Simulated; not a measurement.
# Sn started on a P site in zincblende InP, 64 atoms, charge −1

All numbers come from an electronic-structure code (PAW, plane waves, no spin–orbit coupling) at the single k point (¼, ¼, ¼) without its symmetry partners. The atoms were relaxed with PBEsol in a fixed cell; other functionals are single points on those atoms unless said otherwise. The valence top and gap of the host come from its small cell on a dense mesh, with the band extrema sought between the mesh points, lined up by the mean potential, PBEsol gap 0.57 eV, HSE06 gap 1.44 eV. The charge correction uses an assumed dielectric constant of 12.5.

Cell: a = 11.756 Å, b = 11.756 Å, c = 11.756 Å, α = 90.00°, β = 90.00°, γ = 90.00°.

Nearest atoms after relaxation, from the placed atom (for vacancies from the middle of the vacant sites): In at 2.67 Å, In at 2.67 Å, In at 2.67 Å, In at 2.67 Å.

Chemical potentials μ are those of reference phases of the elements at zero temperature by the same functional (the usual solids, diamond for C, grey Sn, and the molecules H2, N2, O2, F2, Cl2, Br2 and S8).

| functional | E(defect) − E(host) − Σ nμ + q·E_VBM (eV) | monopole (eV) | alignment (eV) | formation energy at E_F = VBM (eV) | moment (μB) | wall time, shared host |
| --- | --- | --- | --- | --- | --- | --- |
| PBEsol | 2.10 | 0.14 | -0.05 | 2.19 | 0 (no spin) | 8.5 s on NVIDIA GB300 (relaxation) |
| HSE06 | 2.88 | 0.14 | -0.04 | 2.98 | 0 (no spin) | 44 s on NVIDIA GB300 |

(1) How does the monopole term follow by hand for this cubic cell?

HSE06 one-electron levels near the gap (the ten most localised at most), from the host's valence top, not corrected for the charge's images:

```tsv
level (eV)	spin	filling	atoms sharing it	element of the atom with most weight
-0.14	both	2.00	8.8	Sn
0.27	both	2.00	13.1	Sn
0.27	both	2.00	13.1	Sn
```

All elements are taken at their own reference at once; growth conditions shift these energies, within the limits that competing phases set.

One k point and a cell of this size can leave errors of several tenths of an eV in such numbers.

Answers

(1) q²·α·e²/(4πε₀)/(2εL) with the Madelung constant α = 2.837 and e²/4πε₀ = 14.40 eV·Å: 1 × 2.837 × 14.40 / (2 × 12.5 × 11.756) = 0.14 eV.
